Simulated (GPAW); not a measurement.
A run of GPAW 26.7.0:

File run.py:

```python
from ase.dft.bandgap import bandgap
from ase.io import read, write
from ase.units import GPa
from gpaw import GPAW, PW

atoms = read('POSCAR')
atoms.set_initial_magnetic_moments([3.0, 0.0])

calc = GPAW(mode=PW(800),
            xc='PBE',
            kpts={'size': (5, 5, 5), 'gamma': True},
            occupations={'name': 'methfessel-paxton', 'order': 0, 'width': 0.05, 'fixmagmom': True},
            setups={'Ce': ':f,3.0'},
            nbands=22,
            convergence={'density': 1e-05, 'energy': 1e-05},
            maxiter=150,
            txt='gpaw.txt')
atoms.calc = calc
energy = atoms.get_potential_energy()
forces = atoms.get_forces()
stress = atoms.get_stress()
calc.write('gs.gpw')
write('result.traj', atoms)
print(f'Energy: {energy:.6f} eV')
print('Forces (eV/A):')
print(forces.round(4))
print('Stress (GPa):', (stress / GPa).round(3))
print('Moments:', calc.get_magnetic_moments().round(3))
print('Fermi levels:', calc.get_fermi_levels().round(4), 'eV')
```

POSCAR

```
CeS
1.0
    0.0000000000      3.1248557800      3.1248557800
    3.1248557800      0.0000000000      3.1248557800
    3.1248557800      3.1248557800      0.0000000000
Ce S
1 1
Direct
    0.0000000000      0.0000000000      0.0000000000
    0.2500000000      0.2500000000      0.2500000000
```

Potentials or basis: GPAW PAW data sets (gpaw-data 1.2.1), pw.

Command:

```bash
$ OMP_NUM_THREADS=1 python run.py
```

Hardware: 1 thread of Intel(R) Xeon(R) Platinum 8488C (Sapphire Rapids), with other jobs on the host.

Question: Estimate the wall time of this run.

Answer: Run time: 45 s on 1 thread of Intel(R) Xeon(R) Platinum 8488C (Sapphire Rapids), on a shared host, peak memory 0.24 GiB. Counts: scf iterations 13, plane waves 3170, bands 22, k points 10.
